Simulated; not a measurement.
Theory: DFT PBE, scalar-relativistic, plane waves, PAW. Cutoff 420 eV, Γ-centred meshes of about 0.25 Å⁻¹ or finer for metals and 0.3 Å⁻¹ for insulators (2π included), Gaussian smearing. No spin polarisation.

These are static total energies at zero pressure.

Two forms of Sb₂Te₄O were relaxed alike.

A.

```cif
data_structure
_symmetry_space_group_name_H-M 'P4/mmm'
_symmetry_Int_Tables_number 123
_cell_length_a 4.6007
_cell_length_b 4.6007
_cell_length_c 10.4636
_cell_angle_alpha 90.000
_cell_angle_beta 90.000
_cell_angle_gamma 90.000
_cell_volume 221.48
loop_
_atom_site_label
_atom_site_type_symbol
_atom_site_symmetry_multiplicity
_atom_site_Wyckoff_symbol
_atom_site_fract_x
_atom_site_fract_y
_atom_site_fract_z
_atom_site_occupancy
Sb1 Sb 2 f 0.00000 0.50000 0.00000 1
Te1 Te 2 e 0.00000 0.50000 0.50000 1
Te2 Te 2 h 0.50000 0.50000 0.79512 1
O1 O 1 a 0.00000 0.00000 0.00000 1
```

B.

```cif
data_structure
_symmetry_space_group_name_H-M 'I4/mmm'
_symmetry_Int_Tables_number 139
_cell_length_a 4.6127
_cell_length_b 4.6127
_cell_length_c 20.4065
_cell_angle_alpha 90.000
_cell_angle_beta 90.000
_cell_angle_gamma 90.000
_cell_volume 434.18
loop_
_atom_site_label
_atom_site_type_symbol
_atom_site_symmetry_multiplicity
_atom_site_Wyckoff_symbol
_atom_site_fract_x
_atom_site_fract_y
_atom_site_fract_z
_atom_site_occupancy
Sb1 Sb 4 c 0.00000 0.50000 0.00000 1
Te1 Te 4 d 0.50000 0.00000 0.25000 1
Te2 Te 4 e 0.00000 0.00000 0.39478 1
O1 O 2 a 0.00000 0.00000 0.00000 1
```

Task: Which would you expect to be lower, and how large is the difference?

Result: They are level within the accuracy (under 1 meV/atom apart). A has space group P4/mmm (No. 123), 31.6 Å³/atom and no gap on its mesh; B has space group I4/mmm (No. 139), 31.0 Å³/atom and no gap. In A, around Sb lie 2 O at 2.30 Å and 4 Te at 3.14 Å; around Te on a site of symmetry mmm lie 4 Te at 3.25 Å and 4 Te at 3.85 Å; O is surrounded by 4 Sb at 2.30 Å; 1 more site not described. In B, Sb is surrounded by 2 O at 2.31 Å and 4 Te at 3.15 Å; Te on a site of symmetry -4m2 has 4 Te at 3.26 Å and 4 Te at 3.75 Å; O is surrounded by 4 Sb at 2.31 Å; 1 more site not described. Both come from trial cells of a structure search, whose lowest cell (C2/m, 37.3 Å³/atom) lies 121 meV/atom below the lower of the two.

The k mesh leaves some 4 meV/atom of noise in the energy of each metallic cell. No dispersion correction is applied, so the spacing and binding between layers, chains or molecules are poorly described (P4/mmm, I4/mmm), and this can change margins and order among such cells. These runs have no spin–orbit coupling, which can matter for Sb and Te. Cells relaxed within their symmetry can be saddle points. Some candidate types were left out of the draw beforehand, so a known form may be missing.

Run times: 3 of the runs behind this (PBE cell relaxation; inputs of 7 atoms) needed 72 s to 5.3 min of wall time each, on one thread of Intel Xeon 6975P-C (Granite Rapids). Launch command: `dft run input.yaml --threads 1 --pin off --max-ram 2560MiB --backend cpu --events-out ev --progress --plain --runs-dir out`. The hosts were shared, and the program was a development build.
